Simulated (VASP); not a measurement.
# How strain moves the gap of TiO2 (Anatase), part 4 of 5

How do the gap and the pressure of TiO2 (Anatase) answer to a change of volume or shape? All runs use PBE. Left out of this account: 1 further run (self-consistent run: a reference on another mesh). The start is a cell from a database of measured crystal structures.

VASP 6.6.1; PBE; plane waves and PAW (Ti_sv, O).

So far, least gap on mesh and path (eV): step 2 (bands, cell as listed) 2.10; step 3 (cell volume +4.0 %) 2.01; step 4 (cell volume +8.0 %) 1.92; step 5 (bands, sheared, principal strains -2.8, -0.7, +3.6 %) 2.06.

**6. Bands, volume times 0.96**

The cell is compressed evenly, with fractional positions held.

The input, INCAR:

```
SYSTEM = TiO2
PREC = Accurate
ENCUT = 520
EDIFF = 1E-06
NELM = 100
ISMEAR = -1
SIGMA = 0.05
LREAL = .FALSE.
ALGO = Normal
GGA = PE
NBANDS = 40
LASPH = .TRUE.
LORBIT = 11
LWAVE = .FALSE.
LCHARG = .FALSE.
KPAR = 4
```

The input, POSCAR:

```
TiO2
1.0
   -3.7330558927      0.0000000000      0.0000000000
    0.0000000000      3.7330558927      0.0000000000
    1.8665279463     -1.8665279463     -4.6930042805
Ti O
2 4
Direct
    0.0000000000      0.0000000000      0.0000000000
    0.7500000000      0.2500000000      0.5000000000
    0.7919000000      0.7919000000      0.5838000000
    0.5419000000      0.0419000000      0.0838000000
    0.9581000000      0.4581000000      0.9162000000
    0.2081000000      0.2081000000      0.4162000000
```

The input, KPOINTS:

```
Automatic mesh
0
Gamma
7 7 7
0 0 0
```

The input, KPOINTS_OPT:

```
Line mode
16
Line-mode
Reciprocal
  0.00000000   0.00000000   0.00000000 GAMMA
  0.50000000   0.50000000  -0.50000000 X

  0.50000000   0.50000000  -0.50000000 X
  0.57909283   0.42090717  -0.50000000 Y

  0.57909283   0.42090717  -0.50000000 Y
  0.57909283   0.00000000  -0.28954641 S

  0.57909283   0.00000000  -0.28954641 S
  0.00000000   0.00000000   0.00000000 GAMMA

  0.00000000   0.00000000   0.00000000 GAMMA
  0.00000000   0.00000000   0.50000000 Z

  0.00000000   0.00000000   0.50000000 Z
  0.42090717   0.00000000   0.28954641 S1

  0.42090717   0.00000000   0.28954641 S1
  0.50000000   0.00000000   0.00000000 N

  0.50000000   0.00000000   0.00000000 N
  0.50000000   0.50000000  -0.25000000 P

  0.50000000   0.50000000  -0.25000000 P
  0.42090717   0.42090717   0.07909283 Y1

  0.42090717   0.42090717   0.07909283 Y1
  0.00000000   0.00000000   0.50000000 Z

  0.50000000   0.50000000  -0.50000000 X
  0.50000000   0.50000000  -0.25000000 P
```

Potentials, in the order of the species: Ti_sv and O (PBE family, release 64).

Run with:

```sh
> mpirun -np 4 vasp_std
```

What it wrote:

```text
[... set-up lines as in an earlier step ...]
 entering main loop
       N       E                     dE             d eps       ncg     rms          rms(c)
DAV:   1     0.638133233962E+03    0.63813E+03   -0.23026E+04  3200   0.141E+03
DAV:   2     0.167309781341E+02   -0.62140E+03   -0.56108E+03  3320   0.443E+02
DAV:   3    -0.654030850256E+02   -0.82134E+02   -0.80459E+02  4120   0.161E+02
DAV:   4    -0.703056398800E+02   -0.49026E+01   -0.48823E+01  4808   0.344E+01
DAV:   5    -0.704553571895E+02   -0.14972E+00   -0.14971E+00  3952   0.469E+00    0.339E+01
DAV:   6    -0.540607199268E+02    0.16395E+02   -0.39453E+01  4248   0.746E+01    0.110E+01
DAV:   7    -0.537690986697E+02    0.29162E+00   -0.72926E+00  3664   0.257E+01    0.106E+01
DAV:   8    -0.536799419519E+02    0.89157E-01   -0.36305E-01  3904   0.455E+00    0.764E+00
DAV:   9    -0.537390732965E+02   -0.59131E-01   -0.47598E-01  4992   0.916E+00    0.301E+00
DAV:  10    -0.536581829921E+02    0.80890E-01   -0.12625E-01  3888   0.376E+00    0.156E+00
DAV:  11    -0.536382310895E+02    0.19952E-01   -0.26833E-02  4680   0.219E+00    0.553E-01
DAV:  12    -0.536381713748E+02    0.59715E-04   -0.43632E-03  3704   0.443E-01    0.321E-01
DAV:  13    -0.536378589292E+02    0.31245E-03   -0.81793E-04  3824   0.186E-01    0.640E-02
DAV:  14    -0.536378212610E+02    0.37668E-04   -0.17125E-04  4512   0.838E-02    0.365E-02
DAV:  15    -0.536378172203E+02    0.40407E-05   -0.22098E-05  4064   0.326E-02    0.166E-02
DAV:  16    -0.536378137745E+02    0.34458E-05   -0.58231E-06  4424   0.343E-02    0.307E-03
DAV:  17    -0.536378138342E+02   -0.59707E-07   -0.79885E-07  2456   0.732E-03
   1 F= -.53637814E+02 E0= -.53637814E+02  d E =-.541524E-10
 Start KPOINTS_OPT (optional k-point list driver)
k-point batch [1-40\176]
       N       E                     dE             ncg
DAV:   1     0.107244986939E+04   -0.57475E+05     3200
DAV:   2    -0.220195398739E+05   -0.23092E+05     3272
DAV:   3    -0.249962695808E+05   -0.29767E+04     4264
DAV:   4    -0.252163387286E+05   -0.22007E+03     4760
DAV:   5    -0.252232749702E+05   -0.69362E+01     3912
DAV:   6    -0.252233906732E+05   -0.11570E+00     4288
DAV:   7    -0.252233924115E+05   -0.17383E-02     3912
DAV:   8    -0.252233924435E+05   -0.32037E-04     3544
DAV:   9    -0.252233924440E+05   -0.42459E-06     2384
[...]
k-point batch [161-176\176]
       N       E                     dE             ncg
DAV:   1     0.355918065968E+05   -0.29057E+05     1280
DAV:   2     0.263440202547E+05   -0.92478E+04     1296
DAV:   3     0.251440904342E+05   -0.11999E+04     1752
DAV:   4     0.250594388402E+05   -0.84652E+02     1808
DAV:   5     0.250571046441E+05   -0.23342E+01     1632
DAV:   6     0.250570831729E+05   -0.21471E-01     1704
DAV:   7     0.250570828534E+05   -0.31951E-03     1624
DAV:   8     0.250570828479E+05   -0.54714E-05     1336
DAV:   9     0.250570828477E+05   -0.23236E-06      976
```

Run time: 2.9 min. Hardware: 4 MPI ranks of AMD EPYC 7R43, shared host; peak memory 1 GiB; 10 min of CPU time.

From OUTCAR (step 6):

```text
   ENCUT  =  520.0 eV  38.22 Ry    6.18 a.u.   6.94  6.94 10.01*2*pi/ulx,y,z

   NELECT =      48.0000    total number of electrons

 E-fermi :   5.0048

 k-point     1 :       0.0000    0.0000    0.0000
  band No.  band energies     occupation
    ...
     20       3.0029      2.00000
     21       3.0549      2.00000
     22       3.0549      2.00000
     23       3.2686      2.00000
     24       3.2686      2.00000
     25       5.9695      0.00000
     26       6.7727      0.00000
     27       7.9953      0.00000
     28       7.9953      0.00000
     29       8.0088      0.00000
    ...

  Total        6.2911961      6.2911961      7.1232378      0.0000000     -0.0000000      0.0000000
  in kB      154.1217279    154.1217279    174.5050874      0.0000000     -0.0000000      0.0000000
  external PRESSURE =     160.9161811 kB  Pullay stress =       0.0000000 kB

 POSITION                                       TOTAL-FORCE (eV/Angst)
 -----------------------------------------------------------------------------------
      0.00000      0.00000      0.00000        -0.000000     -0.000000      0.000000
     -1.86653      0.00000     -2.34650         0.000000      0.000000      0.000000
     -1.86653      1.86653     -2.73978         0.000000     -0.000000      0.385946
     -1.86653      0.00000     -0.39327         0.000000     -0.000000      0.385946
     -1.86653      0.00000     -4.29973        -0.000000      0.000000     -0.385946
     -0.00000      0.00000     -1.95323        -0.000000      0.000000     -0.385946
 -----------------------------------------------------------------------------------
    total drift:                               -0.000000      0.000000     -0.000000

  FREE ENERGIE OF THE ION-ELECTRON SYSTEM (eV)
  ---------------------------------------------------
  free  energy   TOTEN  =       -53.6378138342 eV

  energy  without entropy=      -53.6378138342  energy(sigma->0) =      -53.63781383

[... 3 parts as in an earlier step ...]

[... 13 further parts left out ...]
```

This step gave:

| Item | Value |
| --- | --- |
| SCF cycles | 17 |
| irreducible k-points | 40 |
| symmetry operations | 16 |
| free energy (TOTEN) | -53.6378 eV |
| Fermi energy | 5.005 eV |
| pressure | 16.09 GPa |
| least gap on mesh and path | 2.184 eV |
| least direct gap on mesh and path | 2.529 eV |
| valence top at k | 0.4333, 0.4333, -0.4333 |
| least direct gap at k | 0, 0, 0.2667 |

The electronic bands at the labelled points (eV, zero at the valence-band top; v1 is the highest filled band, c1 the lowest empty one):

```csv
point,v4,v3,v2,v1,c1,c2,c3,c4
Γ,-0.73,-0.73,-0.52,-0.52,2.18,2.99,4.21,4.21
0.53 of the way,-1.92,-0.93,-0.64,-0.26,3.13,3.31,3.70,3.95
X,-2.15,-2.15,-0.05,-0.05,3.52,3.52,4.03,4.03
0.53 of the way,-2.09,-2.09,-0.06,-0.06,3.51,3.51,4.01,4.01
Y,-1.98,-1.98,-0.09,-0.09,3.49,3.49,3.97,3.97
0.53 of the way,-1.75,-1.06,-0.56,-0.49,3.31,3.35,3.82,3.93
S,-1.22,-0.97,-0.97,-0.77,3.37,3.66,3.76,3.82
0.47 of the way,-1.58,-0.99,-0.78,-0.62,3.30,3.53,3.55,3.82
Γ,-0.73,-0.73,-0.52,-0.52,2.18,2.99,4.21,4.21
0.47 of the way,-1.05,-1.05,-0.25,-0.25,2.28,2.88,4.04,4.04
Z,-1.27,-1.27,-0.11,-0.11,2.57,2.57,3.98,3.98
0.47 of the way,-1.34,-0.76,-0.61,-0.50,2.82,3.28,3.62,3.73
S1,-1.22,-0.97,-0.97,-0.77,3.37,3.66,3.76,3.82
0.53 of the way,-1.58,-1.04,-0.78,-0.75,3.41,3.70,3.77,3.86
N,-2.05,-1.03,-0.79,-0.65,3.40,3.74,3.75,3.86
0.53 of the way,-1.94,-0.98,-0.61,-0.35,3.33,3.47,3.87,3.89
P,-1.64,-1.64,-0.27,-0.27,3.77,3.77,3.80,3.80
0.53 of the way,-1.98,-1.76,-0.18,-0.12,3.56,3.60,3.92,3.98
Y1,-1.98,-1.98,-0.09,-0.09,3.49,3.49,3.97,3.97
0.53 of the way,-1.06,-1.06,-0.60,-0.60,3.17,3.17,3.73,3.73
Z,-1.27,-1.27,-0.11,-0.11,2.57,2.57,3.98,3.98
jump to X,-2.15,-2.15,-0.05,-0.05,3.52,3.52,4.03,4.03
0.53 of the way,-1.84,-1.84,-0.16,-0.16,3.61,3.61,3.95,3.95
P,-1.64,-1.64,-0.27,-0.27,3.77,3.77,3.80,3.80
```

Of the projections kept (Ti, O), the largest for each band there; the rest of the weight can lie on other orbitals:

```csv
point,v4,v3,v2,v1,c1,c2,c3,c4
Γ,O 0.80,O 0.80,O 1.00,O 1.00,Ti 1.00,Ti 1.00,Ti 0.84,Ti 0.84
X,O 0.74,O 0.74,O 0.97,O 0.97,Ti 0.95,Ti 0.95,Ti 0.81,Ti 0.81
Y,O 0.75,O 0.75,O 0.96,O 0.96,Ti 0.95,Ti 0.95,Ti 0.82,Ti 0.82
S,O 0.91,O 0.94,O 0.90,O 0.83,Ti 0.90,Ti 0.97,Ti 0.85,Ti 0.94
Γ,O 0.80,O 0.80,O 1.00,O 1.00,Ti 1.00,Ti 1.00,Ti 0.84,Ti 0.84
Z,O 0.85,O 0.85,O 0.96,O 0.96,Ti 1.00,Ti 1.00,Ti 0.96,Ti 0.96
```

Force by atom:

```csv
atom,x (eV/Å),y (eV/Å),z (eV/Å),size
Ti1,0.000,0.000,0.000,0.000
Ti2,0.000,0.000,0.000,0.000
O3,0.000,0.000,0.386,0.386
O4,0.000,0.000,0.386,0.386
O5,0.000,0.000,-0.386,0.386
O6,0.000,0.000,-0.386,0.386
```

The gap is 2.18 eV, indirect. That is +0.09 eV from the cell as listed. The pressure is 16.09 GPa.

**7. Bands, volume times 0.92**

The cell is scaled evenly once more. A prediction first. A parabola through the 4 pressures of evenly scaled cells so far, P = 5.87 -231.8 t +461 t² GPa with t = ln(V/V₁) and V₁ the volume at scale 1, gives 28.40 GPa at t = -0.0834. A straight line through the gaps, 2.094 -2.23 t eV, gives 2.28 eV.

INCAR is that of step 6.

Edit POSCAR of step 6 so:

```diff
@@ -2,5 +2,5 @@
 1.0
-   -3.7330558927      0.0000000000      0.0000000000
-    0.0000000000      3.7330558927      0.0000000000
-    1.8665279463     -1.8665279463     -4.6930042805
+   -3.6804706362      0.0000000000      0.0000000000
+    0.0000000000      3.6804706362      0.0000000000
+    1.8402353181     -1.8402353181     -4.6268968230
 Ti O
```

KPOINTS is that of step 6.

KPOINTS_OPT is that of step 6.

Run with:

```sh
> mpirun -np 4 vasp_std
```

What it wrote:

```text
[... set-up lines as in an earlier step ...]
 entering main loop
       N       E                     dE             d eps       ncg     rms          rms(c)
DAV:   1     0.642197643511E+03    0.64220E+03   -0.23070E+04  3200   0.143E+03
DAV:   2     0.182802795504E+02   -0.62392E+03   -0.56311E+03  3312   0.445E+02
DAV:   3    -0.645195337534E+02   -0.82800E+02   -0.81070E+02  4168   0.162E+02
DAV:   4    -0.695468993169E+02   -0.50274E+01   -0.50082E+01  4720   0.348E+01
DAV:   5    -0.696989038194E+02   -0.15200E+00   -0.15199E+00  4000   0.490E+00    0.360E+01
DAV:   6    -0.534762918610E+02    0.16223E+02   -0.38210E+01  4280   0.758E+01    0.107E+01
DAV:   7    -0.533282069270E+02    0.14808E+00   -0.69567E+00  3616   0.246E+01    0.114E+01
DAV:   8    -0.532354557261E+02    0.92751E-01   -0.34889E-01  3936   0.540E+00    0.679E+00
DAV:   9    -0.533042016154E+02   -0.68746E-01   -0.34470E-01  4984   0.653E+00    0.258E+00
DAV:  10    -0.532668963621E+02    0.37305E-01   -0.76338E-02  4024   0.326E+00    0.150E+00
DAV:  11    -0.532566172810E+02    0.10279E-01   -0.20185E-02  4432   0.158E+00    0.167E-01
DAV:  12    -0.532567115505E+02   -0.94270E-04   -0.24178E-03  3680   0.351E-01    0.109E-01
DAV:  13    -0.532567259440E+02   -0.14393E-04   -0.11977E-04  4184   0.819E-02    0.564E-02
DAV:  14    -0.532566893195E+02    0.36624E-04   -0.16875E-04  4368   0.868E-02    0.174E-02
DAV:  15    -0.532566914512E+02   -0.21317E-05   -0.17406E-05  3720   0.339E-02    0.162E-02
DAV:  16    -0.532566904143E+02    0.10369E-05   -0.21078E-06  3376   0.227E-02    0.267E-03
DAV:  17    -0.532566905112E+02   -0.96877E-07   -0.33357E-07  2296   0.454E-03
   1 F= -.53256691E+02 E0= -.53256691E+02  d E =-.742436E-11
 Start KPOINTS_OPT (optional k-point list driver)
k-point batch [1-40\176]
       N       E                     dE             ncg
DAV:   1     0.179779983491E+04   -0.57977E+05     3200
DAV:   2    -0.212960547393E+05   -0.23094E+05     3304
DAV:   3    -0.242413185638E+05   -0.29453E+04     4288
DAV:   4    -0.244490699453E+05   -0.20775E+03     4616
DAV:   5    -0.244545132018E+05   -0.54433E+01     3960
DAV:   6    -0.244545853203E+05   -0.72119E-01     4272
DAV:   7    -0.244545861530E+05   -0.83270E-03     3952
DAV:   8    -0.244545861700E+05   -0.16954E-04     3392
DAV:   9    -0.244545861703E+05   -0.32365E-06     2376
[...]
k-point batch [161-176\176]
       N       E                     dE             ncg
DAV:   1     0.357951720213E+05   -0.29025E+05     1280
DAV:   2     0.264171014758E+05   -0.93781E+04     1304
DAV:   3     0.252157715245E+05   -0.12013E+04     1752
DAV:   4     0.251321682666E+05   -0.83603E+02     1792
DAV:   5     0.251301479327E+05   -0.20203E+01     1600
DAV:   6     0.251301302631E+05   -0.17670E-01     1728
DAV:   7     0.251301300142E+05   -0.24887E-03     1624
DAV:   8     0.251301300097E+05   -0.45232E-05     1264
DAV:   9     0.251301300096E+05   -0.95533E-07      984
```

Elapsed: 3 min, on 4 MPI ranks; peak memory 0.95 GiB.

From OUTCAR (step 7):

```text
   ENCUT  =  520.0 eV  38.22 Ry    6.18 a.u.   6.84  6.84  9.87*2*pi/ulx,y,z

   NELECT =      48.0000    total number of electrons

 E-fermi :   5.3619

 k-point     1 :       0.0000    0.0000    0.0000
  band No.  band energies     occupation
    ...
     20       3.4070      2.00000
     21       3.5105      2.00000
     22       3.5105      2.00000
     23       3.6333      2.00000
     24       3.6333      2.00000
     25       6.4657      0.00000
     26       7.3396      0.00000
     27       8.6542      0.00000
     28       8.6542      0.00000
     29       8.6576      0.00000
    ...

  Total       10.8261404     10.8261404     11.9420167      0.0000000      0.0000000      0.0000000
  in kB      276.7500493    276.7500493    305.2753433      0.0000000      0.0000000      0.0000000
  external PRESSURE =     286.2584807 kB  Pullay stress =       0.0000000 kB

 POSITION                                       TOTAL-FORCE (eV/Angst)
 -----------------------------------------------------------------------------------
      0.00000      0.00000      0.00000        -0.000000     -0.000000      0.000000
     -1.84024      0.00000     -2.31345        -0.000000      0.000000      0.000000
     -1.84024      1.84024     -2.70118        -0.000000      0.000000      0.689514
     -1.84024      0.00000     -0.38773        -0.000000      0.000000      0.689514
     -1.84024      0.00000     -4.23916         0.000000     -0.000000     -0.689514
      0.00000      0.00000     -1.92571         0.000000     -0.000000     -0.689514
 -----------------------------------------------------------------------------------
    total drift:                               -0.000000      0.000000     -0.000000

  FREE ENERGIE OF THE ION-ELECTRON SYSTEM (eV)
  ---------------------------------------------------
  free  energy   TOTEN  =       -53.2566905112 eV

  energy  without entropy=      -53.2566905112  energy(sigma->0) =      -53.25669051

[... 4 parts as in an earlier step ...]

[... 12 further parts left out ...]
```

This step gave:

```yaml
free_energy_toten: -53.2567 eV
fermi_energy: 5.362 eV
pressure: 28.63 GPa
least_gap_on_mesh_and_path: 2.275 eV
least_direct_gap_on_mesh_and_path: 2.612 eV
least_direct_gap_at_k: 0, 0, 0.2857
```

The electronic bands at the labelled points (eV, zero at the valence-band top; v1 is the highest filled band, c1 the lowest empty one):

```csv
point,v4,v3,v2,v1,c1,c2,c3,c4
Γ,-0.68,-0.68,-0.56,-0.56,2.27,3.15,4.46,4.46
0.47 of the way,-1.83,-1.12,-0.58,-0.30,3.28,3.48,3.88,4.07
X,-2.23,-2.23,-0.05,-0.05,3.73,3.73,4.27,4.27
0.47 of the way,-2.18,-2.18,-0.06,-0.06,3.72,3.72,4.25,4.25
Y,-2.05,-2.05,-0.09,-0.09,3.69,3.69,4.20,4.20
0.47 of the way,-1.96,-1.14,-0.50,-0.41,3.51,3.53,4.05,4.17
S,-1.26,-1.03,-0.99,-0.70,3.55,3.88,3.98,4.06
0.47 of the way,-1.64,-1.05,-0.72,-0.62,3.48,3.73,3.75,4.04
Γ,-0.68,-0.68,-0.56,-0.56,2.27,3.15,4.46,4.46
0.53 of the way,-1.10,-1.10,-0.20,-0.20,2.41,2.99,4.27,4.27
Z,-1.28,-1.28,-0.08,-0.08,2.69,2.69,4.22,4.22
0.47 of the way,-1.36,-0.76,-0.65,-0.45,2.96,3.45,3.83,3.96
S1,-1.26,-1.03,-0.99,-0.70,3.55,3.88,3.98,4.06
0.47 of the way,-1.55,-1.12,-0.78,-0.71,3.59,3.90,3.99,4.09
N,-2.12,-1.10,-0.72,-0.65,3.58,3.96,3.97,4.10
0.47 of the way,-1.93,-1.07,-0.61,-0.46,3.49,3.61,4.12,4.14
P,-1.68,-1.68,-0.29,-0.29,3.99,3.99,4.02,4.02
0.53 of the way,-2.04,-1.82,-0.19,-0.13,3.77,3.81,4.15,4.22
Y1,-2.05,-2.05,-0.09,-0.09,3.69,3.69,4.20,4.20
0.47 of the way,-1.21,-1.21,-0.52,-0.52,3.40,3.40,3.95,3.95
Z,-1.28,-1.28,-0.08,-0.08,2.69,2.69,4.22,4.22
jump to X,-2.23,-2.23,-0.05,-0.05,3.73,3.73,4.27,4.27
0.47 of the way,-1.96,-1.96,-0.14,-0.14,3.80,3.80,4.20,4.20
P,-1.68,-1.68,-0.29,-0.29,3.99,3.99,4.02,4.02
```

Of the projections kept (Ti, O), the largest for each band there; the rest of the weight can lie on other orbitals:

```csv
point,v4,v3,v2,v1,c1,c2,c3,c4
Γ,O 0.80,O 0.80,O 0.99,O 0.99,Ti 1.00,Ti 1.00,Ti 0.82,Ti 0.82
X,O 0.73,O 0.73,O 0.97,O 0.97,Ti 0.95,Ti 0.95,Ti 0.81,Ti 0.81
Y,O 0.74,O 0.74,O 0.96,O 0.96,Ti 0.95,Ti 0.95,Ti 0.82,Ti 0.82
S,O 0.92,O 0.93,O 0.89,O 0.83,Ti 0.89,Ti 0.97,Ti 0.84,Ti 0.94
Γ,O 0.80,O 0.80,O 0.99,O 0.99,Ti 1.00,Ti 1.00,Ti 0.82,Ti 0.82
Z,O 0.85,O 0.85,O 0.95,O 0.95,Ti 1.00,Ti 1.00,Ti 0.96,Ti 0.96
```

Force by atom:

```csv
atom,x (eV/Å),y (eV/Å),z (eV/Å),size
Ti1,0.000,0.000,0.000,0.000
Ti2,0.000,0.000,0.000,0.000
O3,0.000,0.000,0.690,0.690
O4,0.000,0.000,0.690,0.690
O5,0.000,0.000,-0.690,0.690
O6,0.000,0.000,-0.690,0.690
```

The gap is 2.27 eV, indirect. That is +0.18 eV from the cell as listed. The pressure is 28.63 GPa. The parabola predicted 28.40 GPa, -0.23 GPa off. The line predicted a gap of 2.28 eV, +0.01 eV off.

(Continued in part 5 of 5.)

[Lines on the potential files, build, host, timing and source positions are cut from VASP's logs without a mark.]

[Logs are printed without paths, hosts, clocks, repeated set-up lines and the standing remarks that a program may print on its own settings, such as how far it seeks lower states.]

[Hosts, paths, dates, database ids (printed as entryN), source tags and the programs' standing remarks are cut or masked in the printed files.]

[A measured line is paired with the nearest computed mode of its activity, which favours agreement.]

[In band tables of VASP the shares of atoms and orbitals are scaled to a sum of 1 inside the atoms' spheres.]
